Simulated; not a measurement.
# SrGaSiH (P3m1) at 3 levels of theory

One geometry, relaxed with PBE; plane waves with PAW potentials, scalar-relativistic. No spin polarisation. Gaps are the least over mesh and band path; pressure is positive in compression, and isn't given for hybrids.

```yaml
crystal:
  lattice:
    - [4.19109, 0.00000, 0.00000]
    - [-2.09554, 3.62959, 0.00000]
    - [0.00000, 0.00000, 4.99317]
  atoms:
    - { symbol: Sr, position: [0.66667, 0.33333, 0.99962] }
    - { symbol: Ga, position: [0.33333, 0.66667, 0.54907] }
    - { symbol: Si, position: [0.00000, 0.00000, 0.44423] }
    - { symbol: H, position: [0.33333, 0.66667, 0.90397] }
```

```
level  cutoff (eV)   k mesh  gap (eV)  pressure (GPa)
  PBE          420  12×12×8      0.46             0.0
```

Task: What comes out on the same cell with HSE06, PBEsol?

Result:
| level | cutoff (eV) | k mesh | gap (eV) | pressure (GPa) |
| --- | --- | --- | --- | --- |
| HSE06 | 420 | 6×6×4 | 0.94 | - |
| PBEsol | 420 | 12×12×8 | 0.35 | -2.4 |

It comes from a database structure that was distorted and then relaxed.

Wall times with 4 atoms in the input, where recorded: PBE cell relaxation, 76 s; PBEsol single point, 1.7 min; PBE single point, 2.3 min; HSE06 single point, 11 min. They ran on one thread of Intel Xeon at 2.7 GHz. The times give a sense of scale, and aren't a controlled comparison. The hosts were shared, and the program was a development build.
